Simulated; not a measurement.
Computed with an electronic-structure code, DFT PBE, scalar-relativistic, plane waves, PAW. Settings: cutoff 420 eV, Γ-centred meshes spaced at most about 0.3 Å⁻¹, and about 0.25 Å⁻¹ or finer for metals (2π included), Gaussian smearing. No spin polarisation.

Each guess is relaxed in cell and atoms at zero pressure, on a coarse mesh first where it starts far from rest and then on a converged one. The steps can't lower the symmetry of the start, but it can rise. Energies are static (0 K, no zero-point motion).

Two unrelaxed guesses for Cd3Te2O:

A.

```
CELL_PARAMETERS angstrom
6.17620 0.00000 0.00000
-3.08810 5.34875 0.00000
0.00000 0.00000 4.64134
ATOMIC_POSITIONS crystal
Cd 0.50000 0.00000 0.50000
Cd 0.50000 0.50000 0.50000
Cd 0.00000 0.50000 0.50000
Te 0.66667 0.33333 0.00000
Te 0.33333 0.66667 0.00000
O 0.00000 0.00000 0.00000
```

B.

```
CELL_PARAMETERS angstrom
-2.92678 2.92678 4.57396
2.92678 -2.92678 4.57396
2.92678 2.92678 -4.57396
ATOMIC_POSITIONS crystal
Cd 0.75000 0.25000 0.50000
Cd 0.25000 0.75000 0.50000
Cd 0.50000 0.50000 0.00000
Te 0.50000 0.00000 0.50000
Te 0.00000 0.50000 0.50000
O 0.00000 0.00000 0.00000
```

Problem. Where do they end, and which end is lower?

Solution. B ends lower, by 159 meV/atom. A: P6/mmm at 25.6 Å³/atom → P6/mmm at 33.0 Å³/atom; B: I4/mmm at 26.1 Å³/atom → I4/mmm at 30.2 Å³/atom. Counting O or Te atoms around Cd (for each partner element, those within 1.25 times its shortest distance or 1.15 times the sum of covalent radii, where it is the nearest in units of that sum or under 1.3; a slash parts the counts of unlike sites), the end of A has Cd 4 and the end of B has Cd 2/4. End of A. Conventional cell: a = 7.472 Å, c = 4.099 Å. Cd has 4 Te at 2.98 Å, 4 Cd at 3.74 Å, 2 Cd at 4.10 Å and 4 O at 4.26 Å; Te is surrounded by 6 Cd at 2.98 Å, 5 Te at 4.10–4.31 Å and 3 O at 4.31 Å; O is surrounded by 2 O at 4.10 Å, 12 Cd at 4.26 Å and 6 Te at 4.31 Å (long contacts). End of B. Conventional cell: a = 5.474 Å, c = 12.090 Å. Cd on a site of symmetry -4m2 is surrounded by 2 Te at 3.02 Å; around Te lie 2 Cd at 2.74 Å, 2 O at 2.74 Å and 2 Cd at 3.02 Å; O is surrounded by 4 Te at 2.74 Å; 1 more site not described.

Ends held by symmetry can be saddle points. Neither end is the lowest form computed: that has space group P-3m1 (No. 164) and lies 0.60 eV/atom below the better end. Even the lowest of the cells shown lies +0.28 eV/atom against the elements. Spin–orbit coupling, which can matter for Te, is left out. Some candidate types were left out of the draw beforehand, so a known form may be missing.
